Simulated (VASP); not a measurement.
Wanted: the native input for a VASP 6.6.1 run.

```
Task                   : single point
Functional             : PBEsol
Dispersion             : D4
Potentials or basis    : VASP PAW PBE potentials, release 64 (S, Mo_sv)
Cutoff                 : 520 eV
k mesh                 : 12 × 12 × 1
Occupations            : gaussian, width 0.04 eV
Spin                   : no spin polarisation
Dipole correction      : yes
Further INCAR settings : ALGO = Fast; EDIFF = 1e-06; NBANDS = 20
```

The structure of MoS2 lies in POSCAR:

```
MoS2
1.0
    3.2366366791      0.0000000000      0.0000000000
   -1.6183183396      2.8030095869      0.0000000000
    0.0000000000      0.0000000000     25.9000000000
S Mo
2 1
Direct
    0.6666666667      0.3333333333      0.3052606965
    0.6666666667      0.3333333333      0.4228118324
    0.3333333333      0.6666666667      0.3641038141
```

The cell was built by a generator and needn't be a form met in nature.

These files were run (other wordings do the same):

INCAR

```
ALGO     = Fast           # electronic algorithm
DIPOL    = 0.5 0.5 0.364
EDIFF    = 1E-6           # SCF threshold, eV
ENCUT    = 520            # plane-wave cutoff, eV
GGA      = PS             # functional
IDIPOL   = 3            
ISIF     = 2              # what is computed and relaxed
ISMEAR   = 0              # smearing method
IVDW     = 13             # dispersion correction
LASPH    = T              # aspherical terms in the spheres
LCHARG   = F              # write CHGCAR
LDIPOL   = T            
LREAL    = F              # projectors in reciprocal space
LWAVE    = F              # write WAVECAR
NBANDS   = 20             # bands
NELM     = 100            # most SCF steps
PREC     = Accurate       # precision mode
SIGMA    = 0.04           # smearing width, eV
```

KPOINTS

```
k-points
0
Gamma
  12 12 1
```

Potentials or basis: VASP PAW PBE potentials, release 64 (S, Mo_sv).

Run with:

```sh
$ cat potpaw_PBE.64/S/POTCAR potpaw_PBE.64/Mo_sv/POTCAR > POTCAR
$ mpirun -np 1 vasp_std > vasp.out
```

It gave:

```
Largest force              : 0.064 eV/Å
Band gap on the k mesh     : 1.13 eV, indirect (least direct gap 1.47 eV)
Dispersion energy per atom : -0.161 eV
```

Caveat: the PAW data sets were made with another functional, which shifts forces and pressure a little.

Wall time 87 s on 1 thread of Intel(R) Xeon(R) 6975P-C (Granite Rapids), on a shared host, peak memory 0.35 GiB.
